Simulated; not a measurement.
The elements of this relaxed trial crystal are hidden behind letters.

```
lattice vectors (Å)
   3.9536    0.0000    0.0000
   0.0000    3.9536    0.0000
   0.0000    0.0000    6.8155
fractional positions
X 0.5000 0.0000 0.7073
X 0.0000 0.5000 0.2927
Z 0.5000 0.5000 0.0000
Z 0.0000 0.0000 0.0000
Q 0.5000 0.0000 0.3151
Q 0.0000 0.5000 0.6849
```

Theory: DFT PBE, scalar-relativistic, plane waves, PAW. Cutoff 420 eV, Γ-centred 10×10×6 mesh (6-atom cell), Gaussian smearing of 0.10 eV, no spin polarisation.

| Quantity | Value |
| --- | --- |
| Space group | P4/nmm (No. 129) |
| Conventional cell | a = 3.954 Å, c = 6.815 Å |
| Volume per atom | 17.76 Å³ |
| Density | 17.86 g/cm³ |
| Energy over the elements | −0.19 eV/atom |
| Gap on the 10×10×6 mesh of the 6-atom cell | 0 eV (a metal) |

Energies are uncorrected and count from the elements' standard states at the same level.

Question: X is a d-block element of period 6, Z is a d-block element of period 6 and Q is a d-block element of period 6. Which elements are they?

Answer: X = Ta, Z = Pt, Q = Au, so the formula is TaPtAu. Density times volume gives a mean mass of 17.86 × 17.76/1.6605 = 191.0 u per atom, and this set has 191.0 u. Ta has 5 Au at 2.67–2.80 Å and 4 Pt at 2.81 Å; around Pt lie 4 Pt at 2.80 Å, 4 Ta at 2.81 Å and 4 Au at 2.92 Å; around Au lie 5 Ta at 2.67–2.80 Å and 4 Pt at 2.92 Å. Swapping Ta and Pt leaves the mass as it is, so only the distances can place them.

Spin–orbit coupling, which can matter for Au, Pt and Ta, is left out. A structure relaxed within its symmetry needn't be a true minimum.

Wall-clock times with 6 atoms in the input, where recorded: PBE single point, 14 s; PBE cell relaxation (2 runs), 3.2 to 4.5 min each. They ran on one thread of Arm Neoverse N1. Launch command: `dft run input.yaml --threads 1 --pin off --max-ram 2560MiB --backend cpu --events-out ev --progress --plain --runs-dir out`. The times give a sense of scale, and aren't a controlled comparison. The hosts were shared, so the times are rough. The program was a development build.
